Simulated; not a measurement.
**Al3BSb4: rattling a relaxed structure**

The cell was found from a structure generator's guess, not taken from experiment.

All numbers below come from DFT PBE, scalar-relativistic, plane waves, PAW. Settings: cutoff 420 eV, Γ-centred mesh 8×8×4 on the computed 8-atom cell, Gaussian smearing of 0.01 eV; no spin polarisation.

The cell below (8 atoms, space group P-4m2 (No. 115)) is relaxed within its symmetry.

```
Al B Sb
1.0
     4.20936    0.00000    0.00000
     0.00000    4.20936    0.00000
     0.00000    0.00000   12.20809
Al B Sb
3 1 4
Direct
  0.50000 0.50000 0.23507
  0.00000 0.00000 0.50000
  0.50000 0.50000 0.76493
  0.00000 0.00000 0.00000
  0.50000 0.00000 0.89874
  0.00000 0.50000 0.10126
  0.50000 0.00000 0.36741
  0.00000 0.50000 0.63259
```

For the test it was strained at random (σ = 1.5 % a component), the atoms were moved at random (σ = 0.15 Å), and all was relaxed again on a coarse 6×6×2 mesh (in the run’s order of axes) with 0.20 eV smearing, with no symmetry imposed.

Spin–orbit coupling, which can matter for Sb, is left out.

**Question.** Is the structure stable against such a distortion?

**Answer.** It returns, within 1 meV/atom of the unmoved cell on that mesh and with the same symmetry when read at 0.1 Å. So it is stable against the distortions that fit this cell and that this random move excites. Modes that don't fit the cell aren't tested. Another cell of Al3BSb4 relaxed alike, in I-42m, lies 51 meV/atom lower, so this cell isn't the stable form at this level.

Wall times with 8 atoms in the input, where recorded: PBE single point, 9.9 s; PBE cell relaxation (3 runs), 78 s to 2.4 min each. They ran on one thread of Intel Xeon Platinum 8488C (Sapphire Rapids). Launch command: `dft run input.yaml --threads 1 --pin off --max-ram 2560MiB --backend cpu --events-out ev --progress --plain --runs-dir out`. Each time covers all that its run computed. The hosts were shared, and the program was a development build.
